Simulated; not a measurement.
RuCl2:

```xyz
6
Lattice="3.1354 -1.9221 0.0000 3.1354 1.9221 0.0000 -0.0062 0.0000 8.8431" Properties=species:S:1:pos:R:3 pbc="T T T"
Ru    0.0000    0.0000    0.0000
Ru   -0.0031    0.0000    4.4216
Cl    4.3128    0.0000    1.2774
Cl    4.3097    0.0000    5.6990
Cl    1.9549    0.0000    3.1442
Cl    1.9518    0.0000    7.5658
```

The cell comes from a database or a generator and needn't be the stable form of this composition.

The cell isn't the ideal one: another cell of the same crystal, with 6 atoms.

Base run:

| Quantity | Value |
| --- | --- |
| Program | unnamed code |
| Functional | PBE |
| Potentials or basis | built-in PAW |
| Cutoff | 420 eV (not typed: the program's choice for these potentials) |
| k mesh | 6 × 6 × 2 |
| Occupations | gaussian, width 0.05 eV |
| Spin | collinear spin, ferrimagnetic start |
| Starting moments | [1.0, -0.5, 0.0, 0.0, 0.0, 0.0] μB |
| Hubbard terms | Ru d U = 3 eV |

Its results: band gap on the k mesh 1.85 eV; pressure 2.4 GPa; net moment 0.00 μB per cell; largest force 2.329 eV/Å.

Problem. The run is repeated on the same cell with these changes: functional from PBE to r2SCAN; cutoff from 420 eV (not typed: the program's choice for these potentials) to 500 eV (not typed: the program's choice for these potentials). What comes out?

Solution. Band gap on the k mesh 2.49 eV; pressure 4.3 GPa; net moment 0.00 μB per cell; largest force 2.285 eV/Å.

r2SCAN gives the wider gap, since meta-GGAs in the generalised Kohn-Sham scheme recover part of the derivative discontinuity.

Caveats: the magnetic or orbital state may not be the lowest; forces of over 1 eV/Å show positions far from the minimum, so gaps and moduli don't describe the material at rest; the starting moments weren't kept (some runs); the PAW data sets come from PBE, with cores solved anew for the run's functional, which leaves a small shift of forces and pressure (some runs).

A k mesh can miss the band edges.

Wall time of the runs with 6 atoms in the input: PBE+U single point, 1.8 min; r2SCAN+U single point, 6.1 min. They ran on 2 threads of Arm Neoverse V2. Launch command: `dft run input.yaml --threads 2 --pin off --max-ram 5632MiB --backend cpu --events-out ev --progress --plain --runs-dir out`. This isn't a like-for-like benchmark. The hosts were shared with other jobs. The program was a development build.
